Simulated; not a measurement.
Level of theory: DFT PBE, scalar-relativistic, plane waves, PAW. All cells share a 420 eV cutoff and Γ-centred k meshes spaced about 0.3 Å⁻¹ or finer (0.25 for metals, 2π included). No spin polarisation.

Relaxed structures of Zn₅O₂, with energies over the first row. Coordination counts Zn atoms around O (those within 1.25 times the shortest such distance or 1.15 times the sum of covalent radii; a plus sign parts nearer from farther groups).

| # | form | sites | V (Å³/atom) | coordination | ΔE (meV/atom) |
| --- | --- | --- | --- | --- | --- |
| 1 | P3m1 | Zn 1b, 1a, 1c, 1c, 1b; O 1a, 1c | 14.1 | O 4 | 0 |
| 2 | R-3m | Zn 6c, 3a, 6c; O 6c | 12.8 | O 6 | 59 |
| 3 | I4/mmm | Zn 8i, 2a; O 4d | 23.0 | O 4 | 138 |

A further structure, relaxed alike:

```
Zn O
1.0
     3.40901    0.00000    0.00000
    -1.70451    2.95229    0.00000
     0.00000    0.00000   10.38388
Zn O
5 2
Cartesian
  0.0000 1.9682 3.9904
  1.7045 0.9841 1.6891
  1.7045 0.9841 6.3935
  0.0000 1.9682 8.6948
  0.0000 0.0000 0.0000
  1.7045 0.9841 4.0066
  0.0000 1.9682 6.3773
```

Question: Where does it fall in the ranking, and at what energy?

Answer: It falls between rows 2 and 3, 105 meV/atom above row 1, with space group P-3m1 (No. 164) and 14.9 Å³/atom. Counting Zn atoms around O, this cell has O 3+2 and row 1 has O 4. Zn on a site of symmetry 3m has 3 O at 1.97 Å and 1 O at 2.39 Å; Zn on a second site of symmetry 3m has 1 O at 2.32 Å and 3 Zn at 2.59 Å; Zn on a site of symmetry -3m is surrounded by 6 Zn at 2.59 Å; O is surrounded by 3 Zn at 1.97 Å and 2 Zn at 2.32–2.39 Å.

Trial moments fell under 0.15 μB along the way in P3m1, R-3m and P-3m1; another start might hold them. With atoms moved at random, row 1 came back. Row 2, row 3 and the further cell had no clear such test and can be saddle points.

Wall time of the runs, where recorded: PBE single point (6 runs, 7 atoms), 16 to 38 s each on one thread; PBE cell relaxation (4 runs, 7 atoms), 81 s to 4.3 min each on one thread; PBE phonon run, 7.7 min on 3 threads. They ran on Intel Xeon Platinum 8259CL (Skylake/Cascade Lake). Launch command of the longest: `dft run input.yaml --threads 3 --pin off --max-ram 7680MiB --backend cpu --events-out ev --progress --plain --runs-dir out`. This isn't a like-for-like benchmark. The hosts were shared with other jobs. The program was a development build.
